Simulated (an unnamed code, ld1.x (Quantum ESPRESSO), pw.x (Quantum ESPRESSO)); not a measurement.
Nb: does the TM potential hold in the solid?

```json
{"Element": "Nb (Z = 41)", "Generator": "ld1.x (Quantum ESPRESSO) 7.5", "Type": "norm-conserving Troullier–Martins (Kleinman–Bylander form)", "Functional": "LDA (PW92)", "Relativity": "scalar-relativistic", "Frozen core": "[Ar] 3d10 4s2", "Valence charge": "11", "Reference configuration": "4p6 4d4 5s0.5 5p0 (charge +0.5)", "Partial waves": "5s (bound): rc 2.55 bohr; 4p (bound): rc 1.40 bohr; 4d (bound): rc 1.75 bohr", "Local potential": "the d channel", "Core correction": "Bessel-smoothed model core, default radius (core density twice the valence density)"}
```

Atomic tests: cutoffs needed: 55 Ry and 100 Ry (the cutoffs (Ry, on a coarse ladder) from which the occupation-weighted sum of valence levels, in a spherical-Bessel basis at the reference potential, stays within 10 and 1 mRy of its value at 400 Ry); ghost test: ghost state, extra bound levels that the all-electron valence spectrum of the same l lacks: s at -70.9 eV; a true bound ghost makes a file unfit for plane-wave use (spherical-Bessel basis up to 400 Ry, 20 bohr box); largest excitation error: -97 meV (all-electron minus pseudo) for 4p5 4d4 5s1 5p0, out of 7 test configurations.

Crystal test: fcc Nb in pw.x 7.5, no spin, 14³ k-points, Fermi–Dirac smearing 0.01 Ry, cutoffs 120/480 Ry. The reference is all-electron LAPW (unnamed code) with the same functional, mesh and smearing; V0 and B0 come from Birch–Murnaghan fits to the pressures at five volumes. Errors are pseudo minus all-electron; Δ is the rms difference of the E(V) curves that follow from these fits, minima aligned, over ±6 % about the mean V0. Mesh and smearing are coarse, so the numbers serve the comparison and aren't converged zero-temperature values; the lattice is a test structure that the element need not adopt.

All-electron: a0 = 4.141 Å (V0 = 17.75 Å³/atom), B0 = 181.7 GPa.

Problem. How far does the potential miss the all-electron equation of state?

Solution. mean pressure error (GPa): +43.78. The pressure does not cross zero within the volumes sampled, so no fit is given. This is a poor potential for the solid. Note: ghost state, extra bound levels that the all-electron valence spectrum of the same l lacks: s at -70.9 eV. A true bound ghost makes a file unfit for plane-wave use.

```tsv
V (Å³/atom)	P all-electron (GPa)	P pseudo (GPa)
16.812	10.89	53.58
17.255	5.41	48.85
17.697	0.54	44.51
18.139	-3.80	40.52
18.582	-7.66	36.82
```

Problem. At the middle volume, how do free energy and pressure move when the wave cutoff is lowered (ecutrho kept at four times it)?

Solution.

```
cutoff (Ry)  shift of F (meV/atom)  shift of P (GPa)
         54                 +135.4             -4.80
         72                  +65.2             -0.68
         96                  +12.9             -0.84
```

The 8 pw.x runs together took about 3.1 min on one core of a shared server CPU.
